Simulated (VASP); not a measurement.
Write the native input for VASP 6.6.1 that does the following.

```
Task                               : single point
Functional                         : PBE0(alpha)
Potentials or basis                : VASP PAW PBE potentials, release 64 (H, Rh_pv)
Cutoff                             : 520 eV
k mesh                             : 6 × 6 × 6
Occupations                        : fermi-dirac, width 0.05 eV
Spin                               : no spin polarisation
Share of exact exchange            : 0.1
Grid for exact exchange (PRECFOCK) : Fast
Exchange at q = 0                  : truncated
Further INCAR settings             : ALGO = Normal; EDIFF = 1e-07; NBANDS = 15
```

HRh:

```
H Rh
1.0
     0.00000    2.07553    2.07553
     2.07553    0.00000    2.07553
     2.07553    2.07553    0.00000
H Rh
1 1
Direct
  0.00000 0.00000 0.00000
  0.75000 0.75000 0.75000
```

The cell was built by a generator and needn't be a form met in nature.

These files were run (other wordings do the same):

POSCAR

```
HRh
1.0
    0.0000000000      2.0755300000      2.0755300000
    2.0755300000      0.0000000000      2.0755300000
    2.0755300000      2.0755300000      0.0000000000
H Rh
1 1
Direct
    0.0000000000      0.0000000000      0.0000000000
    0.7500000000      0.7500000000      0.7500000000
```

INCAR.step1

```
SYSTEM = HRh
PREC = Accurate
ENCUT = 520
EDIFF = 1E-5
ISMEAR = -1
SIGMA = 0.05
LREAL = .False.
LASPH = .True.
NELM = 60
ALGO = Normal
ISIF = 2
LWAVE = .True.
LCHARG = .False.
NBANDS = 15
GGA = PE
```

INCAR.step2

```
SYSTEM = HRh
PREC = Accurate
ENCUT = 520
EDIFF = 1E-7
ISMEAR = -1
SIGMA = 0.05
LREAL = .False.
LASPH = .True.
NELM = 60
ALGO = Normal
ISIF = 2
LWAVE = .False.
LCHARG = .False.
GGA = PE
LHFCALC = .True.
AEXX = 0.1
PRECFOCK = Fast
HFRCUT = -1
NBANDS = 15
ISTART = 1
```

KPOINTS

```
regular mesh
0
Gamma
  6 6 6
  0 0 0
```

Potentials or basis: VASP PAW PBE potentials, release 64 (H, Rh_pv).

Launch:

```sh
$ cat potpaw_PBE.64/H/POTCAR potpaw_PBE.64/Rh_pv/POTCAR > POTCAR
$ cp INCAR.step1 INCAR
$ mpirun -np 1 vasp_std > vasp.out
$ cp INCAR.step2 INCAR
$ mpirun -np 1 vasp_std > vasp.out
```

It gave:

```json
{
 "Pressure": "-5.7 GPa",
 "Band gap on the k mesh": "none (metal or under the smearing width)"
}
```

Caveat: the k mesh is coarse (spacing up to 0.44 Å⁻¹), so the values aren't converged, least of all with exact exchange; the PAW data sets were made with another functional, which shifts forces and pressure a little.

Wall time 7.7 min on 1 thread of Intel(R) Xeon(R) Platinum 8488C (Sapphire Rapids) (shared host), peak memory 0.15 GiB.
